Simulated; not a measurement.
Run, TlCl

Input file of the program:

```yaml
crystal:
  lattice:
    - [3.928245, 0.0, 0.0]
    - [0.0, 3.928245, 0.0]
    - [0.0, 0.0, 3.928245]
  atoms:
    - { symbol: Tl, position: [0.0, 0.0, 0.0] }
    - { symbol: Cl, position: [0.5, 0.5, 0.5] }
  symmetry: { tolerance: 0.0003 }
kpoints:
  mp_grid: { grid: [7, 7, 7], shift: [0, 0, 0] }
  band_path:
    path:
      - [0.0, 0.0, 0.0]
      - [0.0, 0.5, 0.0]
      - [0.5, 0.5, 0.0]
      - [0.0, 0.0, 0.0]
      - [0.5, 0.5, 0.5]
      - [0.0, 0.5, 0.0]
      - [0.5, 0.5, 0.5]
      - [0.5, 0.5, 0.0]
    npoints: 8
magnetization:
  spin_polarized: false
scf:
  occupations: { method: fermi_dirac }
  lower_state_search: "off"
  max_iter: 200
hamiltonian:
  pseudopotentials: { kind: paw }
  xc: pbe
basis:
  ecutwfc: 420
  fft_grid_basis: typed
output:
  forces: true
  stress: true
  eigenvalues: true
  bader: true
  populations: true
  elf: true
  write_potential: true
  volumetric_format: npy
  dos:
    e_range: [-12, 8]
    de: 0.05
    projected: { site_lists: { Cl: [Cl], Tl: [Tl] } }
checkpoint:
  read: saved_state
```

The run starts from an earlier solution of this cell. 

Output (shortened):

```
Free energy (F): -12525.6080 eV
Harris-Foulkes:  -12525.6080 eV  (|F-HF|=4.40e-9)
Internal energy: -12525.6080 eV  (E = F + TS)
E sigma→0 (E₀):  -12525.6080 eV
Entropy (-TS):    0.0000 eV (-0.000 meV/atom)
Fermi energy:    5.4910 eV
--- Per-component energies (eV) ---
  E_band       = -53.8019
  E_kinetic    = 491.4284
  E_local      = -1244.4606  (includes V_loc(G=0)·N_el)
  E_nonlocal   = 346.3544
  E_hartree    = 441.1794
  E_xc         = -337.9727
  E_vxc        = -263.7919  (∫ρ·V_xc dr)
  E_paw        = -10820.9658  (= ΣΔE_a)
  E_vpaw       = -265.6927  (= ΣTr[D̂ρ^β])
  E_aug_tail   = 0.0001  (compensation charges beyond the density's cutoff)
  E_ewald      = -1401.1711
  E_smearing   =  0.0000  (= −TS)
--- Stress (GPa, compression-positive) ---
       -0.4566       0.0000       0.0000
        0.0000      -0.4566       0.0000
        0.0000       0.0000      -0.4566
  P = ⅓ Tr σ = -0.4566 GPa (-4.566 kbar)
--- Bader charges: 2 sites ---
  site symbol  charge [e]  shift [e]
     0     Tl      0.7178     0.0000
     1     Cl     -0.7178     0.0000
```

Origin: a known structure type with other elements, at an estimated volume, so it need not be a known compound.

The run behind this (2 atoms in its input) took 12 s of wall time on one thread (processor not recorded). The program was a development build.
